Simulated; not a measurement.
**Sr3AsN (Pm-3m): comparison of functionals at one structure, by script**

How far apart do the functionals lie for Sr3AsN (Pm-3m) at one structure? The task is a comparison of functionals at one structure, for Sr3AsN (Pm-3m).

Program: an electronic-structure code, driven from Python. The levels of theory stand in the script. These are calculated values, not measurements.

**1. The structure**

Symmetry: Pm-3m, No. 221, cubic system. Conventional cell: a = 5.096 Å, b = 5.096 Å, c = 5.096 Å, α = 90.00°, β = 90.00°, γ = 90.00°. Sr (site symmetry 4/mmm) is surrounded by 2 N at 2.55 Å and 8 Sr at 3.60 Å and 4 As at 3.60 Å. Around As (site symmetry m-3m) lie 12 Sr at 3.60 Å. Around N (site symmetry m-3m) lie 6 Sr at 2.55 Å.

Input file sr3asn.extxyz:

```xyz
5
Lattice="5.09566939 0.0 0.0 0.0 5.09566939 0.0 0.0 0.0 5.09566939" Properties=species:S:1:pos:R:3 pbc="T T T"
Sr    0.00000000    2.54783470    2.54783470
Sr    2.54783470    0.00000000    2.54783470
Sr    2.54783470    2.54783470    0.00000000
As    0.00000000    0.00000000    0.00000000
N     2.54783470    2.54783470    2.54783470
```

**2. Script**

Input file xc_sr3asn.py:

```python
import dft as az

xtal = az.Crystal.from_extxyz("sr3asn.extxyz")

base = (
    xtal.calculation()
    .pseudopotentials("paw")
    .basis(420)
    .kpoints(4, 4, 4)
    .occupations("Fixed")
    .stress()
)

rows = []
for value in ["pbesol", "blyp", "lda"]:
    rep = base.functional(value).run().report
    rows.append((value, rep["free_energy_ev"] / len(rep["lattice"]["sites"]), rep["n_iterations"], sum(rep["stress_gpa"][i][i] for i in range(3)) / 3, rep["n_kpoints"]))

print("  functional   F/atom (eV)    iterations       P (GPa)      k-points")
for row in rows:
    print(f"{str(row[0]):>12s}  {row[1]:12.5f}  {row[2]:12d}  {row[3]:12.3f}  {row[4]:12d}")
```

**3. What the engine is handed**

The engine receives this input (first run):

```yaml
crystal:
  lattice:
    - [5.09566939, 0.0, 0.0]
    - [0.0, 5.09566939, 0.0]
    - [0.0, 0.0, 5.09566939]
  atoms:
    - { symbol: Sr, position: [0.0, 0.5000000009812253, 0.5000000009812253] }
    - { symbol: Sr, position: [0.5000000009812253, 0.0, 0.5000000009812253] }
    - { symbol: Sr, position: [0.5000000009812253, 0.5000000009812253, 0.0] }
    - { symbol: As, position: [0.0, 0.0, 0.0] }
    - { symbol: "N", position: [0.5000000009812253, 0.5000000009812253, 0.5000000009812253] }
basis:
  ecutwfc: 420.0
kpoints:
  mp_grid:
    grid: [4, 4, 4]
hamiltonian:
  xc: pbesol
  pseudopotentials:
    kind: paw
scf:
  occupations:
    method: fixed
output:
  stress: true
```

**4. Running it**

Started as:

```
$ python xc_sr3asn.py
```

What it wrote:

```text
  functional   F/atom (eV)    iterations       P (GPa)      k-points
      pbesol   -3134.55310             7        -1.556            10
        blyp   -3185.36126             8         2.364            10
         lda   -3097.06657             7        -3.305            10
```

Run time: 7.3 s. Hardware: 1 thread of Arm Neoverse V1, shared host; peak memory 0.42 GiB.

**5. Inputs of later runs**

The engine's inputs for the other runs:

Run 2, against run 1:

```diff
@@ -18 +18 @@
-  xc: pbesol
+  xc: blyp
```

Run 3, against run 1:

```diff
@@ -18 +18 @@
-  xc: pbesol
+  xc: lda
```

**6. What each run gave**

The 3 runs, in the order started:

```
run  functional  energy (eV/atom)  pressure (GPa)  gap on the mesh (eV)  SCF cycles  CPU time (s)
  1      pbesol        -3134.5531           -1.56                  0.41           7           2.1
  2        blyp        -3185.3613            2.36                  0.60           8           2.4
  3         lda        -3097.0666           -3.30                  0.34           7             2
```

Totals hang on method, basis and potentials, so only like runs compare.

**7. Results**

| quantity | value |
| --- | --- |
| runs compared | 3 |
| pressure at this cell | -3.3 (lda) to 2.4 GPa (blyp) |
| gap on the mesh | 0.34 (lda) to 0.60 eV (blyp) |

From lowest to highest: LDA (-3.3 GPa), PBEsol (-1.6 GPa) and BLYP (2.4 GPa). At a fixed cell a lower pressure usually means a smaller equilibrium volume, so LDA prefers the smallest cell and BLYP the largest. Gaps by band count in the reports: PBEsol 0.41 eV, BLYP 0.60 eV and LDA 0.34 eV. Caveats:
- Pressure is positive in compression.
- This cell is a computed structure, which may not be the phase found in nature.
- Total energies of different functionals can't be compared; pressures, moments and gaps at this one structure can.
